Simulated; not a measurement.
# BeCdO2 (ordering on wurtzite) by several functionals

All numbers come from an electronic-structure code. All values are calculated for a non-magnetic cell, which may be hypothetical.

Structure: an ordered 4-atom cell of BeCdO2 on the wurtzite lattice (P3m1), at its r2SCAN minimum. It is trigonal, P3m1 (No. 156); conventional cell a = 3.050 Å, c = 5.442 Å, 10.96 Å³ an atom. Be is surrounded by 4 O at 1.55–1.84 Å; Cd is surrounded by 4 O at 2.14 Å; O is surrounded by 1 Be at 1.55 Å and 3 Cd at 2.14 Å; O is surrounded by 3 Be at 1.84 Å and 1 Cd at 2.14 Å.

Relaxed lattice by functional, symmetry kept:
```csv
functional,k mesh,a (Å),c (Å),volume (Å³/atom)
PBE,12×12×6,3.086,5.482,11.31
r2SCAN,12×12×4,3.050,5.442,10.96
```

On this one geometry the levels give:

| level | k mesh | gap (eV) | kind | edges | least direct gap (eV) | rough cost |
| --- | --- | --- | --- | --- | --- | --- |
| PBE | 12×12×6 | 0.88 | direct | Γ | 0.88 | 15 core-seconds |
| PBE+SOC | 12×12×6 | 0.88 | direct | Γ | 0.88 | 70 core-seconds |
| r2SCAN | 12×12×6 | 1.27 | direct | Γ | 1.27 | 23 core-seconds |
| HSE06 | 6×6×4 | 2.26 | direct | Γ | 2.26 | 110 core-seconds |
| PBE0 | 6×6×4 | 2.98 | direct | Γ | 2.98 | 110 core-seconds |

PBE, PBE+SOC: smearing of 0.02 eV; the others have fixed occupations.
Wave cutoffs: 420 eV, 500 eV (r2SCAN).
Costs come from shared machines and give only the order; PBE's includes the band path. The runs had 2 threads of Arm Neoverse V1, on a shared host.

HSE06 gives a direct gap of 2.26 eV at Γ. Spin-orbit coupling changes the PBE gap by 0.00 eV, to 0.88 eV.

r2SCAN covers 28 % of the step from PBE to HSE06, while HSE06 needs about 5 times r2SCAN's cost (on a coarser mesh). For gaps to 0.1 eV, spin-orbit coupling (up to 0.01 eV here) can be left out. All these functionals give a gap of the same kind, direct.

r2SCAN (ground state on 9×9×4): The electronic dielectric tensor ε∞ is 4.35 along x and y, 4.78 along z. Born charges, averaged over directions: Be +2.08, Cd +2.07, O -2.19 to -1.96 e.

Only the levels marked +SOC include spin-orbit coupling.

The meshes of the hybrids are coarse, so their gaps aren't converged to the digits shown.
